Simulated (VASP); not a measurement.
# Settings for GaP: Born charge from the Berry-phase polarisation

GaP, F-43m (no. 216), 2 atoms in the cell. R2SCAN, Born charge from Berry-phase polarisation; PAW potentials Ga_d, P (PBE set). VASP 6.6.1.

Wanted: Born charge by displacement within 0.02 e.

Geometry: relaxed with this functional.

The series start from k mesh: 6x6x6; Displacement (Å): 0.02; Plane-wave cutoff (eV): 370; SCF threshold (eV): 1e-7; Precision mode: Accurate. Each series keeps the choices made before it, and each single choice may use up half of a tolerance. Times cover all steps of a run.

## k mesh

| k mesh | Born charge by displacement (e) |
|---|---|
| 4x4x4 | 2.215 |
| 6x6x6 | 2.191 |
| 8x8x8 | 2.181 |
| 10x10x10 | 2.176 |
| 12x12x12 (reference) | 2.173 |

Chosen: 8x8x8, the loosest value from which every tighter one stays within half of the tolerance.

## Displacement (Å)

| Displacement (Å) | Born charge by displacement (e) |
|---|---|
| 0.02 | 2.181 |
| 0.005 | 2.182 |
| 0.05 | 2.183 |

Chosen: 0.02.

## Plane-wave cutoff (eV)

| Plane-wave cutoff (eV) | Born charge by displacement (e) |
|---|---|
| 230 | 2.192 |
| 280 | 2.181 |
| 330 | 2.181 |
| 370 | 2.181 |
| 460 (reference) | 2.174 |

Chosen: 280.

## SCF threshold (eV)

| SCF threshold (eV) | Born charge by displacement (e) |
|---|---|
| 0.001 | 2.178 |
| 0.0001 | 2.182 |
| 1e-5 | 2.182 |
| 1e-7 (reference) | 2.181 |

Chosen: 0.001.

## Precision mode

| Precision mode | Born charge by displacement (e) | Time (s) |
|---|---|---|
| Accurate | 2.178 | 86 |
| Normal | 2.166 | 36 |
| Single | 2.190 | 80 |

Chosen: Accurate.

## All choices together

| Input | Born charge by displacement (e) |
|---|---|
| program defaults, k mesh 4x4x4 (naive) | no result |
| chosen settings | 2.178 |
| reference settings throughout | 2.166 |

The tolerance is met.

## The input

INCAR:
```
SYSTEM = GaP
PREC = Accurate
ENCUT = 280
EDIFF = 0.001
ISMEAR = 0
SIGMA = 0.02
LREAL = .FALSE.
LASPH = .TRUE.
ALGO = Normal
NELM = 120
LWAVE = .FALSE.
LCHARG = .FALSE.
METAGGA = R2SCAN
LMIXTAU = .TRUE.
LCALCPOL = .TRUE.
DIPOL = 0.127 0.213 0.319
KPAR = 1
```

KPOINTS:
```
Automatic mesh
0
Gamma
  8 8 8
  0 0 0
```

POSCAR.step1:
```
GaP
 1.0000000000000000
     0.0000000000000000    2.7250494553946241    2.7250494553946241
     2.7250494553946241    0.0000000000000000    2.7250494553946241
     2.7250494553946241    2.7250494553946241    0.0000000000000000
 Ga  P
   1   1
Direct
  0.0036696581708650 -0.0036696581708650 -0.0036696581708650
  0.7500000000000001  0.7500000000000001  0.7500000000000001
```

POSCAR.step2:
```
GaP
 1.0000000000000000
     0.0000000000000000    2.7250494553946241    2.7250494553946241
     2.7250494553946241    0.0000000000000000    2.7250494553946241
     2.7250494553946241    2.7250494553946241    0.0000000000000000
 Ga  P
   1   1
Direct
 -0.0036696581708650  0.0036696581708650  0.0036696581708650
  0.7500000000000001  0.7500000000000001  0.7500000000000001
```

Commands (each step's output is kept before the next begins):
```
cat potpaw_PBE.64/Ga_d/POTCAR potpaw_PBE.64/P/POTCAR > POTCAR
cp POSCAR.step1 POSCAR
mpirun -np 2 vasp_std > vasp.out
rm WAVECAR CHG
cp POSCAR.step2 POSCAR
mpirun -np 2 vasp_std > vasp.out
```

Limits: differences of forces, stresses or dipoles magnify SCF noise, so a threshold of 1e-7 eV is safer than a looser one that happens to pass; the cell was relaxed beforehand at a higher cutoff and on a dense mesh; whether these settings would do for relaxing it wasn't tried.

The chosen input took VASP 6.6.1 86 s on 2 cores (Intel Xeon Platinum 8259CL @ 2.50GHz (Skylake/Cascade Lake)), a shared host.

## An input that fails: a move of 0.00002 Å

It runs to its end, but against the unchanged starting input it is off by 2.559 e in the Born charge by displacement.

Displacement (Å): 0.02 becomes 2e-5.

Changes against the starting input:
```
(POSCAR.step1)
-  0.0036696581708650 -0.0036696581708650 -0.0036696581708650
+  0.0000036696581709 -0.0000036696581709 -0.0000036696581709
(POSCAR.step2)
- -0.0036696581708650  0.0036696581708650  0.0036696581708650
+ -0.0000036696581709  0.0000036696581709  0.0000036696581709
```
